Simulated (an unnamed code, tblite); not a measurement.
## A script for Ga₂PN (GFN2-xTB)

These are simulated results from tblite 0.8.0, not measurements. The cell was built from a prototype and was relaxed with r2SCAN in plane waves (unnamed code). It may be hypothetical. All runs are without spin polarisation.

The symmetry is R3m (No. 160, trigonal); a = 3.522 Å, c = 17.450 Å in the conventional setting, 15.63 Å³ an atom. N is surrounded by 4 Ga at 1.95–2.11 Å; P is surrounded by 4 Ga at 2.25–2.34 Å; Ga is surrounded by 3 N at 2.11 Å and 1 P at 2.34 Å; Ga is surrounded by 1 N at 1.95 Å and 3 P at 2.25 Å.

tblite solves periodic systems at the zone centre alone, so the script builds a cluster of 3×3×1 conventional cells (108 atoms), which folds in a coarse mesh of k points.

run.py reads:

```python
import json
from ase import Atoms
from ase.build import make_supercell
from ase.units import Bohr, GPa, Hartree
from tblite.interface import Calculator

atoms = Atoms(['N', 'P', 'Ga', 'Ga'],
              cell=[[1.761222, 1.016842, 5.816778], [-1.761222, 1.016842, 5.816778], [0.0, -2.033684, 5.816778]],
              scaled_positions=[[0.000712, 0.000712, 0.000712], [0.501218, 0.501218, 0.501218], [0.635389, 0.635389, 0.635389], [0.112681, 0.112681, 0.112681]],
              pbc=True)
cluster = make_supercell(atoms, [[0, 3, -3], [3, -3, 0], [-1, -1, -1]])
calc = Calculator('GFN2-xTB', cluster.numbers, cluster.positions / Bohr, lattice=cluster.cell[:] / Bohr, periodic=cluster.pbc)
calc.set('temperature', 0.02 / Hartree)
calc.set('max-iter', 150)
res = calc.singlepoint()
levels = res.get('orbital-energies') * Hartree
nv = round(res.get('orbital-occupations').sum() / 2)
cells = len(cluster) // len(atoms)
out = {'energy_per_cell': res.get('energy') * Hartree / cells, 'homo': levels[nv - 1], 'lumo': levels[nv],
       'stress': (-res.get('virial') * Hartree / cluster.get_volume() / GPa).tolist(), 'charges': res.get('charges')[:len(atoms)].tolist(), 'electrons': 2 * nv / cells}
json.dump(out, open('results.json', 'w'))
for key, value in out.items():
    print(key, value)
```

Command: `python run.py`.

Output:

```
------------------------------------------------------------
  cycle        total energy    energy error   density error
------------------------------------------------------------
      1     -204.1462597329  -2.0527256E+02   3.9441878E-01
      2     -212.3942504266  -8.2479907E+00   2.4711852E-01
      3     -212.2575852546   1.3666517E-01   1.9423176E-01
      4     -212.2503831548   7.2020998E-03   2.0319388E-01
      5     -213.3727841340  -1.1224010E+00   1.9514382E-01
      6     -213.3263399529   4.6444181E-02   1.7772625E-01
      7     -213.7969801568  -4.7064020E-01   1.1814792E-01
      8     -214.1731737401  -3.7619358E-01   3.9898664E-02
      9     -214.0515642413   1.2160950E-01   3.8906360E-02
     10     -214.2990556439  -2.4749140E-01   2.0629734E-02
     11     -214.2601326983   3.8922946E-02   2.0510269E-02
     12     -214.3009014635  -4.0768765E-02   1.6966780E-02
     13     -214.2429897466   5.7911717E-02   1.9769733E-02
     14     -214.2674720694  -2.4482323E-02   1.8401224E-02
     15     -214.2592849734   8.1870960E-03   1.7631767E-02
     16     -214.3460645249  -8.6779551E-02   5.7027962E-03
     17     -214.3544895249  -8.4250001E-03   2.1444445E-03
     18     -214.3472861678   7.2033571E-03   4.9927823E-03
     19     -214.3547334944  -7.4473266E-03   6.2251755E-04
     20     -214.3546485763   8.4918113E-05   5.8744536E-04
     21     -214.3547368643  -8.8288022E-05   3.4450459E-04
     22     -214.3547520735  -1.5209212E-05   2.3035199E-04
     23     -214.3547271656   2.4907919E-05   3.4551395E-04
     24     -214.3547582375  -3.1071896E-05   1.6106332E-04
     25     -214.3547625963  -4.3587631E-06   5.8506973E-05
     26     -214.3547631107  -5.1448481E-07   7.8908192E-05
     27     -214.3547630716   3.9114269E-08   8.1363475E-05
     28     -214.3547627573   3.1429855E-07   8.5408813E-05
     29     -214.3547628969  -1.3958652E-07   8.1094959E-05
     30     -214.3547632794  -3.8247703E-07   7.2754070E-05
     31     -214.3547634317  -1.5235744E-07   6.7281890E-05
     32     -214.3547631099   3.2186659E-07   7.1295757E-05
     33     -214.3547625602   5.4964204E-07   8.2856425E-05
     34     -214.3547625926  -3.2354166E-08   8.1868129E-05
     35     -214.3547626454  -5.2812510E-08   8.0603800E-05
     36     -214.3547625441   1.0134607E-07   8.2993376E-05
     37     -214.3547627079  -1.6379593E-07   7.8839898E-05
     38     -214.3547631327  -4.2484493E-07   6.3923270E-05
     39     -214.3547631473  -1.4571043E-08   5.8743079E-05
     40     -214.3547633966  -2.4934764E-07   5.1495269E-05
     41     -214.3547633231   7.3565644E-08   5.3187050E-05
     42     -214.3547635551  -2.3200110E-07   4.6515718E-05
     43     -214.3547639893  -4.3428744E-07   3.1217740E-05
     44     -214.3547640296  -4.0280412E-08   2.9863362E-05
     45     -214.3547640274   2.2700704E-09   3.0081166E-05
     46     -214.3547640377  -1.0340557E-08   2.9559887E-05
     47     -214.3547640371   5.8219030E-10   2.9596985E-05
     48     -214.3547640051   3.2021944E-08   3.1733486E-05
     49     -214.3547639741   3.0956613E-08   3.3673874E-05
     50     -214.3547640480  -7.3849122E-08   2.9444516E-05
     51     -214.3547641107  -6.2715230E-08   2.5593395E-05
     52     -214.3547641906  -7.9948393E-08   1.9245212E-05
------------------------------------------------------------

energy_per_cell -216.0329716501403
homo -9.537251775724954
lumo -9.537251565040414
stress [[7.50948455895311, -2.7399161273885796e-05, -1.2130042690780007e-06], [-2.739916127358328e-05, 7.509452502290203, 4.3415460504001615e-07], [-1.2130042692236595e-06, 4.341546049300676e-07, 5.266060291454457]]
charges [-0.3907717323165181, -0.14753304827327138, 0.3726085359983528, 0.16564718436024867]
electrons 16.0
```

The cycle table is in hartree for the whole cluster, and the lines after it are in eV (the energy for one cell). The printed stress is in GPa and positive in compression, and the pressure is its mean diagonal.

GFN2-xTB gives no gap at the points read. On the same cell, plane-wave PBE (unnamed code, 8×8×8 k points and the special points) gives no gap (an overlap of 0.28 eV at the points read) and r2SCAN no gap (an overlap of 0.12 eV at the points read); on shared hosts these took about 12 and 32 core-seconds on the 4-atom cell.

The same script was run on cells scaled at fixed shape and fractional coordinates:

```json
{"volume (Å³/atom)": "13.75", "energy (meV/atom)": "174.5", "pressure (GPa, positive in compression)": "24.86", "gap (eV)": "0.03"}
{"volume (Å³/atom)": "14.69", "energy (meV/atom)": "60.8", "pressure (GPa, positive in compression)": "14.31", "gap (eV)": "0.00"}
{"volume (Å³/atom)": "15.63", "energy (meV/atom)": "0.0", "pressure (GPa, positive in compression)": "6.76", "gap (eV)": "0.00"}
{"volume (Å³/atom)": "16.56", "energy (meV/atom)": "-23.3", "pressure (GPa, positive in compression)": "1.49", "gap (eV)": "0.00"}
{"volume (Å³/atom)": "17.50", "energy (meV/atom)": "-20.9", "pressure (GPa, positive in compression)": "-1.88", "gap (eV)": "0.00"}
```

A Birch-Murnaghan fit puts the minimum at 16.91 Å³/atom, 8.2 % above the given cell, with a bulk modulus of 69.7 GPa at fixed shape.

xTB was fitted mostly to molecules, and a small cluster samples few k points, so gaps, pressures and kinks along a curve can be far from a solid's.
